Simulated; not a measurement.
# A trial form of In₂SiS₅

These are results of an electronic-structure code, DFT PBE, scalar-relativistic, plane waves, PAW, not measurements. Cutoff 420 eV, Gaussian smearing, Γ-centred meshes. Cell and atoms relax first on a coarse mesh, the cell is then made exact in the group found at 0.06 to 0.08 Å, and last on a converged mesh; the steps can't lower the symmetry of their start. No spin polarisation.

This trial cell of In₂SiS₅ was written down by chemical analogy (C2, No. 5). Its size is a guess.

```
In Si S
1.0
     5.80500   -2.59500    0.00000
     5.80500    2.59500    0.00000
    -5.80465    0.00000    5.80535
In Si S
2 1 5
Cartesian
  6.9661 0.0000 2.3221
  -1.1608 0.0000 3.4832
  0.0000 0.0000 0.0000
  -1.7412 1.2975 5.2248
  7.5465 1.2975 0.5805
  2.9027 1.2975 2.9027
  0.5807 -1.2975 4.0637
  5.2246 -1.2975 1.7416
```

Energies over the elements count from the elements' standard structures at the same level, with no fitted energy shifts.

Question: Which structure results?

Answer: The symmetry stays C2 (No. 5). The volume per atom grows by 23.0 %, from 21.9 to 26.9 Å³. The shortest distance goes from 2.25 Å (In–S and Si–S) to 2.10 Å (Si–S). The end is written in a standard setting, so origin, axes and order of atoms can differ from the start's. Conventional cell: a = 11.408 Å, b = 5.687 Å, c = 8.297 Å, β = 126.9°. Around In lie 4 S at 2.41–2.60 Å; around Si lie 4 S at 2.10–2.20 Å; around S on a site of symmetry 1 lie 1 Si at 2.10 Å and 1 In at 2.47 Å; S on a site of symmetry 2 is surrounded by 2 In at 2.41 Å; S on a second site of symmetry 1 has 1 Si at 2.20 Å and 2 In at 2.58–2.60 Å.

```
In Si S
1.0
     5.70411   -2.84374    0.00000
     5.70411    2.84374    0.00000
    -4.98582    0.00000    6.63165
In Si S
2 1 5
Direct
  0.41970 0.40677 0.21320
  0.59323 0.58030 0.78680
  0.02176 0.97824 0.00000
  0.11570 0.69993 0.72993
  0.30007 0.88430 0.27007
  0.75638 0.24362 0.50000
  0.94966 0.40650 0.09427
  0.59350 0.05034 0.90573
```

Question: Give its energy and gap.

Answer: The energy over the elements is −0.557 eV/atom and the gap on the 6×6×4 mesh of the 8-atom cell is 1.47 eV.

It lies below the elements, which doesn't yet make it stable against other compounds or structures.

The last run used Gaussian smearing of 0.02 eV. Kohn–Sham gaps at this level usually fall short of measured ones. The reference form of S is held partly by dispersion forces, which this level lacks. A later test with randomly moved atoms came back to the same energy, though modes that don't fit the test's cell weren't probed.

Time and hardware: of two of the runs behind this (PBE cell relaxation; inputs of 8 atoms), the shorter took 51 s of wall time and the longer 5.8 min, on one thread of Arm Neoverse V1. Launch command: `dft run input.yaml --threads 1 --pin off --max-ram 2560MiB --backend cpu --events-out ev --progress --plain --runs-dir out`. The hosts were shared, so the times are rough. The program was a development build.
